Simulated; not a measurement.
Input

```yaml
crystal:
  lattice:
    - [2.5211325289, 0.0, 0.0]
    - [-1.2605662644, 2.1833648163, 0.0]
    - [0.0, 0.0, 9.4134480987]
  atoms:
    - { symbol: P, position: [0.0, 1.0, 0.0] }
    - { symbol: P, position: [0.0, 1.0, 0.5] }
    - { symbol: P, position: [0.3333333333, 0.6666666667, 0.25] }
    - { symbol: P, position: [0.6666666667, 0.3333333333, 0.75] }
hamiltonian:
  xc: pbe
  pseudopotentials:
    kind: paw
    paw:
      P: "pseudopotentials/P.paw"
basis:
  ecutwfc: 420
  fft_grid_basis: typed
kpoints:
  mp_grid: { grid: [15, 15, 4], shift: [0, 0, 0] }
magnetization:
  spin_polarized: false
scf:
  occupations: { method: fermi_dirac, width: 0.1 }
  lower_state_search: "off"
output:
  stress: true
```

Output

```
Engine: dft, x86_64-unknown-linux-gnu
Pseudopotentials: kind: paw
Pseudopotential: P, paw, valence charge 5, recommended cutoff 420 eV (normal) 
Functional definition: PBE
  parameter kappa = 0.804
  parameter beta = 0.06672455060314922
  exchange = pbe_x(kappa = kappa, mu = beta*pi^2/3)
  correlation = pbe_c(beta = beta)
Crystal: 4 atoms, lattice volume = 51.817 Å³
Basis set: ecut = 420 eV, 1009 PW (Γ)
Bands: 14, of which v1, the nominal top of the filled ones, is band 10 counted from 1 (9 counted from 0)
Symmetry: 24 space group operations
Space group: P63/mmc (ITA 194), of the structure as read, at distance tolerance 3.7e-5 Å
k-points: 81 of 900
Non-local potential: P, projectors of the file, l = 0: 2, l = 1: 2, l = 2: 2
PAW form: soft (Blöchl's): semilocal exchange-correlation on the pseudo side does not see the compensation charge
PAW one-centre angular grid: P, 110 points (default); XC on 64 Gauss nodes
Initial density: superposition of atomic densities (neutral atoms: chi_scale 0, normalization atom), corrected by the library's trained network
Initial wavefunctions: pseudopotential atomic-orbital guess
Functional: x = pbe(κ = 0.804, μ = 0.2195149727645171), c = pbe(β = 0.06672455060314922)
SCF iter   1: F=—  HF=-3019.221856 eV  |F-HF|=—  |Δ(HF+E_count)|=         —  Δρ=2.94e-3  dr2=2.18e-3  ethr=1.77e-3  ⟨swp⟩=6.3  Hψ=15792  notcnv=0  defer=1
automatic band count: the SCF goes on with 18 bands, as 14 were too few: the levels above may hold too much charge
SCF iter   2: F=—  HF=-3019.222223 eV  |F-HF|=—  |Δ(HF+E_count)|=   3.67e-4  Δρ=1.70e-3  dr2=7.52e-4  ethr=1.09e-5  ⟨swp⟩=2.2  Hψ=2528  notcnv=0  defer=1
SCF iter   3: F=—  HF=-3019.222489 eV  |F-HF|=—  |Δ(HF+E_count)|=   2.67e-4  Δρ=1.84e-4  dr2=1.75e-5  ethr=3.76e-6  ⟨swp⟩=2.0  Hψ=2166  notcnv=0  defer=1
SCF iter   4: F=—  HF=-3019.222486 eV  |F-HF|=—  |Δ(HF+E_count)|=   3.82e-6  Δρ=6.55e-5  dr2=2.00e-6  ethr=8.77e-8  ⟨swp⟩=1.1  Hψ=1413  notcnv=0  defer=1
SCF iter   5: F=—  HF=-3019.222485 eV  |F-HF|=—  |Δ(HF+E_count)|=   3.97e-7  Δρ=2.01e-5  dr2=1.94e-7  ethr=1.00e-8  ⟨swp⟩=2.5  Hψ=2124  notcnv=0  defer=1
SCF iter   6: F=-3019.222485 eV  HF=-3019.222485 eV  |F-HF|=6.13e-9  |Δ(HF+E_count)|=   6.61e-8  Δρ=4.64e-6  dr2=1.10e-8  ethr=5.00e-10  ⟨swp⟩=4.0  Hψ=4028  notcnv=0
SCF 1 converged in 6 iterations: F = -3019.222485 eV  dr2 = 1.10e-8
SCF converged after 6 iterations
Free energy (F): -3019.222485 eV
Harris-Foulkes:  -3019.222485 eV  (|F-HF|=6.13e-9)
Internal energy: -3019.158284 eV  (E = F + TS)
E sigma→0 (E₀):  -3019.190384 eV
Entropy (-TS):   -0.064202 eV (-16.050 meV/atom)
Fermi energy:    13.025475 eV
--- Per-component energies (eV) ---
  E_band       = 121.909904
  E_kinetic    = 289.765954
  E_local      = -43.783321  (includes V_loc(G=0)·N_el)
  E_nonlocal   = 134.416459
  E_hartree    = 10.084401
  E_xc         = -249.839781
  E_vxc        = -248.815572  (∫ρ·V_xc dr)
  E_paw        = -2276.933645  (= ΣΔE_a)
  E_vpaw       = -29.842235  (= ΣTr[D̂ρ^β])
  E_aug_tail   = 0.000013  (compensation charges beyond the density's cutoff)
  E_ewald      = -882.868363
  E_smearing   = -0.064202  (= −TS)
  E_closure    = -0.000000  (closes the sum)
  Σ components = -3019.222485   (vs F -3019.222485, Δ=0.00e0)
--- Stress (GPa, compression-positive) ---
       15.988616      -0.000000       0.000000
       -0.000000      15.988616       0.000000
        0.000000       0.000000      11.616942
  P = ⅓ Tr σ = 14.5314 GPa (145.314 kbar)
```

Launched by

```sh
dft run input.yaml --threads 1 --pin off --max-ram 3584MiB --backend cpu --events-out ev --progress --plain --runs-dir out
```

On 1 thread of Intel(R) Xeon(R) Platinum 8259CL CPU @ 2.50GHz (Skylake/Cascade Lake) (shared host) this took about 6.7 s of wall time and 6.2 s of CPU time.
